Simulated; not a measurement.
CdClBr (Janus 2H monolayer) was relaxed with 4 functionals, cell and atoms free, the symmetry of the start kept (meshes: PBE 12×12×1, r2SCAN 12×12×1, PBEsol 12×12×1, LDA 12×12×1). The cell comes from a prototype generator: it can be a known phase or a hypothetical one. Spin polarisation is off.

The PBEsol result:
```xyz
3
Lattice="3.7420 0.0000 0.0000 -1.8710 3.2407 0.0000 0.0000 0.0000 30.2395" Properties=species:S:1:pos:R:3 pbc="T T F"
Cd    0.0000    2.1604    9.0606
Cl    1.8710    1.0802   10.6301
Br    1.8710    1.0802    7.3093
```
The sheet repeats along a and b alone.

In-plane lattice: a = 3.742 Å, b = 3.742 Å, γ = 120.0°; thickness between the outer nuclei 3.32 Å. Cd has 3 Cl at 2.67 Å and 3 Br at 2.78 Å; Cl has 3 Cd at 2.67 Å; Br has 3 Cd at 2.78 Å.

(1) Order the functionals by the relaxed area, smallest first.
A. PBE
B. PBEsol
C. LDA
D. r2SCAN

(2) What lattice does r2SCAN give?

(3) What lattice does LDA give?

(4) Held at the r2SCAN cell, what mean stress do LDA and PBE find, and does its sign point to their own minimum?

Results:

(1) C (3.92 Å²/atom), B (4.04 Å²/atom), D (4.13 Å²/atom), A (4.24 Å²/atom).

(2) a = 3.784 Å; the area differs by +2.3 % from PBEsol's. Cd has 3 Cl at 2.69 Å and 3 Br at 2.81 Å; Cl has 3 Cd at 2.69 Å; Br has 3 Cd at 2.81 Å.

(3) a = 3.683 Å; the area differs by -3.1 % from PBEsol's. Cd is surrounded by 3 Cl at 2.63 Å and 3 Br at 2.75 Å; Cl is surrounded by 3 Cd at 2.63 Å; Br is surrounded by 3 Cd at 2.75 Å.

(4) Yes. LDA -2.08 N/m, and its relaxed area is -5.3 % from r2SCAN's; PBE +0.89 N/m, and its relaxed area is +2.5 % from r2SCAN's. Compression counts positive, so a positive stress asks for a larger cell.

Wall-clock times with 3 atoms in the input: LDA single point, 11 s; PBE band structure, 15 s; LDA relaxation, 35 s; PBEsol relaxation, 36 s; PBE relaxation, 62 s; r2SCAN relaxation, 93 s. They ran on 4 threads of Arm Neoverse N1. Launch command: `dft run input.yaml --threads 4 --pin off --max-ram 5529MiB --backend cpu --events-out ev --progress --plain --runs-dir out`. The times give a sense of scale, and aren't a controlled comparison. The hosts were shared with other jobs. The program was a development build.
